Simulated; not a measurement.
Relaxed bulk LaGa$_{2}$, space group P6/mmm (No. 191):

```xyz
3
Lattice="4.3324 0.0000 0.0000 -2.1662 3.7520 0.0000 0.0000 0.0000 4.4600" Properties=species:S:1:pos:R:3 pbc="T T T"
La    0.0000    0.0000    0.0000
Ga    0.0000    2.5013    2.2300
Ga    2.1662    1.2507    2.2300
```

Miller indices refer to the conventional cell of P6/mmm (No. 191), a = 4.332 Å, b = 4.332 Å, c = 4.460 Å, α = 90.00°, β = 90.00°, γ = 120.00°.

The (100) slab of 9 planes, 10.0 Å thick with 15 Å of vacuum as cut; outer planes Ga (top) and Ga (bottom).

Method: DFT PBE, scalar-relativistic, plane waves, PAW. Settings: cutoff 420 eV, Γ-centred mesh 8×8×1 on the computed 9-atom cell, Gaussian smearing of 0.10 eV; no spin polarisation. A dipole correction removes the field between periodic images along c.

With the atoms at the bulk's places:

```json
{
 "Surface energy (mean of both faces)": "1.33 J/m²",
 "Work function": "4.50 eV"
}
```

Q: What changes when all atoms relax?

A: The energy falls by 0.011 J/m² a face, and the largest move is 0.10 Å.

```yaml
Surface_energy_mean_of_both_faces: 1.32 J/m²
Work_function: 4.46 eV
```

| plane (bottom to top) | atoms | spacing to next, bulk (Å) | relaxed (Å) | change (%) |
| --- | --- | --- | --- | --- |
| 1 | Ga | 1.251 | 1.218 | -2.6 |
| 2 | La | 1.251 | 1.326 | +6.0 |
| 3 | Ga | 1.251 | 1.263 | +1.0 |
| 4 | Ga | 1.251 | 1.263 | +1.0 |
| 5 | La | 1.251 | 1.263 | +1.0 |
| 6 | Ga | 1.251 | 1.263 | +1.0 |
| 7 | Ga | 1.251 | 1.326 | +6.0 |
| 8 | La | 1.251 | 1.218 | -2.6 |
| 9 | Ga |  |  |  |

Slabs this thin can still miss converged surface energies by a few hundredths of a J/m² and work functions by about a tenth of an eV. Other terminations of this plane can be more stable.

Spin-orbit coupling is left out, which matters for the bands of heavy elements. The AlB2 structure is a prototype's; whether LaGa2 takes it wasn't checked.

γ = (E_slab − N·E_bulk)/2A = 3.182 eV / (2 × 19.32 Å²) = 82.3 meV/Å² = 1.32 J/m², with N = 9 atoms. The top two spacings change in opposite senses (-2.6 and +6.0 %).

Wall-clock times, where recorded: PBE cell relaxation (3 atoms), 23 s; PBE single point (2 runs, 3 to 9 atoms), 6.6 to 41 s each; PBE relaxation (9 atoms), 2.1 min. They ran on 4 threads of Intel Xeon at 2.7 GHz. Launch command: `dft run input.yaml --threads 4 --pin off --max-ram 10240MiB --backend cpu --events-out ev --progress --plain --runs-dir out`. This isn't a like-for-like benchmark. The hosts were shared, so the times are rough. The program was a development build.
